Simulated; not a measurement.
**Relaxing zirconium (beta-Sn type)**

Computed with DFT, r2SCAN, plane waves (500 eV) with PAW, scalar-relativistic. (PAW data from PBE, frozen cores regenerated.)

k-point mesh 12×12×8, Fermi-Dirac smearing 0.05 eV, starting moments 1.00 ×2 μB. Cell and atoms relax.

Starting structure:

```yaml
crystal:
  lattice:
    - [-2.8183043902, 2.8183043902, 1.538794197]
    - [2.8183043902, -2.8183043902, 1.538794197]
    - [2.8183043902, 2.8183043902, -1.538794197]
  atoms:
    - { symbol: Zr, position: [0.0, 0.0, 0.0], spin: 1.0 }
    - { symbol: Zr, position: [0.75, 0.25, 0.5], spin: 1.0 }
hamiltonian:
  xc: r2scan
  pseudopotentials:
    kind: paw
    paw:
      Zr: "pseudopotentials/Zr.paw"
basis:
  ecutwfc: 500
  fft_grid_basis: typed
kpoints:
  mp_grid: { grid: [12, 12, 8], shift: [0, 0, 0] }
magnetization:
  spin_polarized: true
scf:
  occupations: { method: fermi_dirac, width: 0.05 }
relax:
  max_steps: 60
  f_tol: 0.01
  cell: {}
output:
  write_density: true
  write_potential: true
  elf: true
  volumetric_format: npy
```

Question: The pressure at the start is -3.2 GPa. By how much does the volume change?

Answer: From 24.44 to 23.05 Å³ per atom, -5.7 %. The final cell has a = 3.190 Å, b = 5.575 Å, c = 10.370 Å.

The cell has left the beta-Sn structure type; it ends in C2/c.

Question: How much energy does the relaxation gain?

Answer: 422.4 meV per atom.

Path of the relaxation (the plane waves are chosen anew near the end, which can shift the energy a little):

```json
{"step": "0", "E − E(final) (meV/atom)": "422.39", "V (Å³/atom)": "24.445", "P (GPa)": "-3.19", "max force (eV/Å)": "0.001"}
{"step": "1", "E − E(final) (meV/atom)": "418.93", "V (Å³/atom)": "22.504", "P (GPa)": "3.37", "max force (eV/Å)": "0.001"}
{"step": "2", "E − E(final) (meV/atom)": "410.03", "V (Å³/atom)": "23.428", "P (GPa)": "-0.13", "max force (eV/Å)": "0.003"}
{"step": "3", "E − E(final) (meV/atom)": "409.23", "V (Å³/atom)": "23.386", "P (GPa)": "-0.05", "max force (eV/Å)": "0.004"}
{"step": "4", "E − E(final) (meV/atom)": "376.82", "V (Å³/atom)": "23.256", "P (GPa)": "0.02", "max force (eV/Å)": "0.009"}
{"step": "5", "E − E(final) (meV/atom)": "305.93", "V (Å³/atom)": "23.041", "P (GPa)": "0.17", "max force (eV/Å)": "0.009"}
{"step": "6", "E − E(final) (meV/atom)": "215.84", "V (Å³/atom)": "22.713", "P (GPa)": "1.27", "max force (eV/Å)": "0.001"}
{"step": "7", "E − E(final) (meV/atom)": "119.30", "V (Å³/atom)": "22.389", "P (GPa)": "2.17", "max force (eV/Å)": "0.018"}
{"step": "8", "E − E(final) (meV/atom)": "43.58", "V (Å³/atom)": "22.177", "P (GPa)": "3.46", "max force (eV/Å)": "0.037"}
{"step": "9", "E − E(final) (meV/atom)": "12.98", "V (Å³/atom)": "22.480", "P (GPa)": "2.26", "max force (eV/Å)": "0.023"}
{"step": "10", "E − E(final) (meV/atom)": "4.61", "V (Å³/atom)": "23.041", "P (GPa)": "-0.08", "max force (eV/Å)": "0.017"}
{"step": "11", "E − E(final) (meV/atom)": "4.14", "V (Å³/atom)": "23.010", "P (GPa)": "0.05", "max force (eV/Å)": "0.010"}
{"step": "12", "E − E(final) (meV/atom)": "4.13", "V (Å³/atom)": "23.023", "P (GPa)": "0.00", "max force (eV/Å)": "0.005"}
{"step": "13", "E − E(final) (meV/atom)": "0.11", "V (Å³/atom)": "23.023", "P (GPa)": "0.11", "max force (eV/Å)": "0.005"}
{"step": "14", "E − E(final) (meV/atom)": "0.01", "V (Å³/atom)": "23.036", "P (GPa)": "0.05", "max force (eV/Å)": "0.000"}
{"step": "15", "E − E(final) (meV/atom)": "0.01", "V (Å³/atom)": "23.049", "P (GPa)": "0.00", "max force (eV/Å)": "0.000"}
{"step": "16", "E − E(final) (meV/atom)": "0.00", "V (Å³/atom)": "23.049", "P (GPa)": "0.00", "max force (eV/Å)": "0.000"}
```

The k-point mesh keeps fewer symmetry operations than the starting structure has, so the cell can leave it.

Question: Which magnetic state does it end in?

Answer: non-magnetic.

Timing: a run of the r2SCAN relaxation behind this (2 atoms in its input) needed 16 min of wall time on 2 threads of Arm Neoverse V1, with a peak memory of 0.94 GiB. The command was `dft run input.yaml --threads 2 --pin off --max-ram 6144MiB --backend cpu --events-out ev --progress --plain --runs-dir out`. The host was shared, so the time is rough. The program was a development build.
